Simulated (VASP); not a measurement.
# MnO₂: options of its dispersion term

MnO₂, P6_3/mmc (no. 194), 6 atoms in the cell. PBE with TS; PAW potentials Mn_pv, O (PBE set). VASP 6.6.1.

Wanted: energy within 2 meV/atom; pressure within 0.1 GPa.

POSCAR:
```
MnO2
1.0
    2.8549554371      0.0000000000      0.0000000000
   -1.4274777185      2.4724639352      0.0000000000
    0.0000000000      0.0000000000     10.2217427273
Mn O
2 4
Direct
    0.0000000000      0.0000000000      0.5000000000
    0.0000000000      0.0000000000      0.0000000000
    0.6666666667      0.3333333333      0.4068564500
    0.6666666667      0.3333333333      0.0931435500
    0.3333333333      0.6666666667      0.5931435500
    0.3333333333      0.6666666667      0.9068564500
```

## Inputs of the Tkatchenko-Scheffler term

| Inputs of the Tkatchenko-Scheffler term | Energy less reference (meV/atom) | Pressure (GPa) | SCF iterations | Time (s) |
|---|---|---|---|---|
| default | 0.0 | 2.07 | 20 | 85 |
| VDW_RADIUS = 15 | 2.7 | 2.14 | 20 | 84 |
| VDW_RADIUS = 100 | -0.1 | 2.07 | 20 | 90 |
| VDW_SR = 0.9 | -18.8 | 2.01 | 20 | 96 |
| VDW_D = 15.0 | -12.7 | 1.94 | 20 | 95 |
| VDW_ALPHA = 63.000 5.400, VDW_C6AU = 552.000 15.600 | 0.0 | 2.07 | 20 | 95 |
| VDW_ALPHA = 63.000 5.400, VDW_C6AU = 607.200 17.160 | -16.0 | 1.81 | 20 | 86 |

## Question

For each series: keep the first row unless others stay within half of the tolerance and take at least 30 % less time, and then take the fastest.

## Answer

- inputs of the Tkatchenko-Scheffler term: default

## The input

INCAR:
```
SYSTEM = MnO2
PREC = Accurate
ENCUT = 520
EDIFF = 1E-7
ISMEAR = 0
SIGMA = 0.02
LREAL = .FALSE.
LASPH = .TRUE.
ALGO = Normal
NELM = 100
ISIF = 2
LWAVE = .FALSE.
LCHARG = .FALSE.
ISPIN = 2
MAGMOM = 4 4 0 0 0 0
LORBIT = 11
LMAXMIX = 4
IVDW = 2
```

KPOINTS:
```
k-points
0
Gamma
  8 8 2
```

Commands:
```
cat potpaw_PBE.64/Mn_pv/POTCAR potpaw_PBE.64/O/POTCAR > POTCAR
mpirun -np 1 vasp_std > vasp.out
```

Limits: the k mesh, the cutoff and the smearing weren't tested, and some of these options change the model, not its accuracy.

The chosen input took VASP 6.6.1 85 s on 1 core (Intel Xeon Platinum 8488C (Sapphire Rapids)), a shared host.
